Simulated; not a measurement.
# TiAs (P4/mmm): single point with PBE

Aim: the single point of TiAs with PBE.

All numbers are computed with an electronic-structure code; they aren't measurements. Logs are shortened: lines on timing, memory, paths and dates and some standing lists are left out, and cuts for length are marked.

### Step 1. The structure

It takes space group P4/mmm (No. 123, tetragonal). The conventional cell has a = 3.586 Å, b = 3.586 Å, c = 2.809 Å, α = 90.00°, β = 90.00°, γ = 90.00°. Ti (site symmetry 4/mmm) is surrounded by 4 As at 2.54 Å and 2 Ti at 2.81 Å. As (site symmetry 4/mmm) is surrounded by 4 Ti at 2.54 Å and 2 As at 2.81 Å.

The cell was built by a generator and needn't be a form met in nature.

### Step 2. Single point, PBE

File input.yaml:

```yaml
crystal:
  lattice:
    - [3.58633, 0.0, 0.0]
    - [0.0, 3.58633, 0.0]
    - [0.0, 0.0, 2.80932]
  atoms:
    - { symbol: Ti, position: [0.0, 0.0, 0.0] }
    - { symbol: As, position: [0.5, 0.5, 0.0] }
hamiltonian:
  xc: pbe
  pseudopotentials: { kind: paw }
kpoints:
  mp_grid: { grid: [8, 8, 9] }
scf:
  occupations: { method: gaussian, width: 0.03 }
output:
  forces: true
  stress: true
  eigenvalues: true
```

Potentials or basis: built-in PAW.

Launch:

```console
dft run input.yaml --threads 2 --pin off --max-ram 5632MiB --backend cpu --events-out ev --progress --plain --runs-dir out
```

The program printed:

```text
Warning: RAYON_NUM_THREADS=2 ignored (pool sized by the plan → 2); use --threads N
Engine: dft, aarch64-unknown-linux-gnu
Pseudopotentials: kind: paw
Pseudopotential: Ti, paw, valence charge 12, recommended cutoff 420 eV (normal), Ti.paw
Pseudopotential: As, paw, valence charge 15, recommended cutoff 420 eV (normal), As.paw
Functional definition: PBE
  parameter kappa = 0.804
  parameter beta = 0.06672455060314922
  exchange = pbe_x(kappa = kappa, mu = beta*pi^2/3)
  correlation = pbe_c(beta = beta)
Crystal: 2 atoms, lattice volume = 36.133 Å³
Basis set: ecut = 420 eV, 717 PW (Γ), exchange–correlation on 48×48×40 points (8 copies of the dense FFT grid, shifted against one another)
Bands: 18, of which v1, the nominal top of the filled ones, is band 14 counted from 1 (13 counted from 0)
Symmetry: 16 space group operations
Space group: P4/mmm (ITA 123), of the structure as read, at distance tolerance 3.3e-5 Å
k-points: 75 of 576
Non-local potential: Ti, projectors of the file, l = 0: 3, l = 1: 2, l = 2: 3, l = 3: 1
Non-local potential: As, projectors of the file, l = 0: 2, l = 1: 2, l = 2: 3, l = 3: 1
PAW form: soft (Blöchl's): semilocal exchange-correlation on the pseudo side does not see the compensation charge
PAW one-centre angular grid: Ti, 590 points (default); XC on 64 Gauss nodes
PAW one-centre angular grid: As, 590 points (default); XC on 64 Gauss nodes
Initial density: superposition of atomic densities (neutral atoms: chi_scale 0, normalization atom), corrected by the library's trained network
Initial wavefunctions: pseudopotential atomic-orbital guess
Functional: x = pbe(κ = 0.804, μ = 0.2195149727645171), c = pbe(β = 0.06672455060314922)
SCF iter   1: F=—  HF=-7356.244717 eV  |F-HF|=—  |Δ(HF+E_count)|=         —  Δρ=4.44e-3  dr2=6.31e-3  ethr=1.77e-3  ⟨swp⟩=5.9  Hψ=5802  notcnv=0
preconditioner: auto → Kerker (q_TF=auto, 2.599 Å⁻¹)  [metal: Δε(μ)=0.012 eV  Ē_g=6.551 eV  σ=0.030 eV  W_gap=0.23  n_scr=10 (ndim 8)  ℏωp=18.5 eV  f_vac=0.000  D(μ)=3.58/eV (n_scr^D=46)]
SCF iter   2: F=—  HF=-7356.244038 eV  |F-HF|=—  |Δ(HF+E_count)|=   6.80e-4  Δρ=2.57e-3  dr2=2.41e-3  ethr=2.34e-5  ⟨swp⟩=1.9  Hψ=2344  notcnv=0  defer=1
SCF iter   3: F=—  HF=-7356.243863 eV  |F-HF|=—  |Δ(HF+E_count)|=   1.75e-4  Δρ=6.32e-4  dr2=2.54e-4  ethr=8.93e-6  ⟨swp⟩=2.0  Hψ=1916  notcnv=0  defer=1
SCF iter   4: F=—  HF=-7356.243705 eV  |F-HF|=—  |Δ(HF+E_count)|=   1.58e-4  Δρ=2.57e-4  dr2=2.04e-5  ethr=9.42e-7  ⟨swp⟩=2.0  Hψ=2206  notcnv=0  defer=1
SCF iter   5: F=—  HF=-7356.243779 eV  |F-HF|=—  |Δ(HF+E_count)|=   7.44e-5  Δρ=5.24e-5  dr2=5.50e-7  ethr=7.57e-8  ⟨swp⟩=2.0  Hψ=2258  notcnv=0  defer=1
SCF iter   6: F=-7356.243779 eV  HF=-7356.243779 eV  |F-HF|=2.59e-8  |Δ(HF+E_count)|=   1.68e-7  Δρ=1.39e-5  dr2=6.43e-8  ethr=3.70e-10  ⟨swp⟩=6.0  Hψ=6015  notcnv=0
SCF 1 converged in 6 iterations: F = -7356.243779 eV  dr2 = 6.43e-8
SCF converged after 6 iterations
Free energy (F): -7356.243779 eV
Harris-Foulkes:  -7356.243779 eV  (|F-HF|=2.59e-8)
Internal energy: -7356.242086 eV  (E = F + TS)
E sigma→0 (E₀):  -7356.242932 eV
Entropy (-TS):   -0.001693 eV (-0.847 meV/atom)
Fermi energy:    13.194304 eV
--- Per-component energies (eV) ---
  E_band       = -357.906840
  E_kinetic    = 378.448394
  E_local      = -2397.491135  (includes V_loc(G=0)·N_el)
  E_nonlocal   = -661.340157
  E_hartree    = 1232.369044
  E_xc         = -177.902821
  E_vxc        = -202.860585  (∫ρ·V_xc dr)
  E_paw        = -2883.218629  (= ΣΔE_a)
  E_vpaw       = 60.606934  (= ΣTr[D̂ρ^β])
  E_aug_tail   = 0.000144  (compensation charges beyond the density's cutoff)
  E_ewald      = -2847.106926
  E_smearing   = -0.001693  (= −TS)
  E_closure    = -0.000000  (closes the sum)
  Σ components = -7356.243779   (vs F -7356.243779, Δ=0.00e0)
--- Forces (eV/Å), atoms counted from 1 ---
  atom   1  Ti     0.00000000     0.00000000     0.00000000
  atom   2  As     0.00000000     0.00000000     0.00000000
  max |Σ_I F_I| component: 1.38e-30 eV/Å
--- Stress (GPa, compression-positive) ---
        4.157692       0.000000       0.000000
        0.000000       4.157692       0.000000
        0.000000       0.000000       6.582324
  P = ⅓ Tr σ = 4.9659 GPa (49.659 kbar)
--- Band table (eV; the first three rows and the last of 75) ---
  k-point 0: bands = ["-43.9652", "-22.6463", "-22.5473", "-22.5473", "-22.4629", "-22.4387", "-20.3141", "-20.3141", "-19.8685", "-0.1809", "11.4508", "11.5584", "11.7992", "11.7992", "13.4323", "15.2962", "15.2962", "16.5900"]
  k-point 1: bands = ["-43.9583", "-22.6385", "-22.5497", "-22.5497", "-22.4627", "-22.4384", "-20.3081", "-20.3081", "-19.9257", "0.0259", "11.5615", "11.6790", "11.9328", "11.9328", "13.4771", "15.0896", "15.0896", "15.8157"]
  k-point 2: bands = ["-43.9407", "-22.6190", "-22.5558", "-22.5558", "-22.4620", "-22.4378", "-20.2928", "-20.2928", "-20.0689", "0.6255", "11.1159", "11.8603", "12.2906", "12.2906", "13.5932", "14.6233", "14.6233", "14.6396"]
  k-point 74: bands = ["-43.9010", "-22.5802", "-22.5686", "-22.5686", "-22.4602", "-22.4280", "-20.3194", "-20.3093", "-20.3093", "3.5898", "9.3330", "10.7356", "10.7356", "11.8522", "11.8522", "14.9804", "15.2084", "16.0324"]
```

It took 1.2 s on 2 threads of Arm Neoverse V2, shared host; peak memory 0.34 GiB.

Results:

* Free energy: -7356.2438 eV
* Pressure: 5.0 GPa
* Band gap on the k mesh: none (metal or under the smearing width)
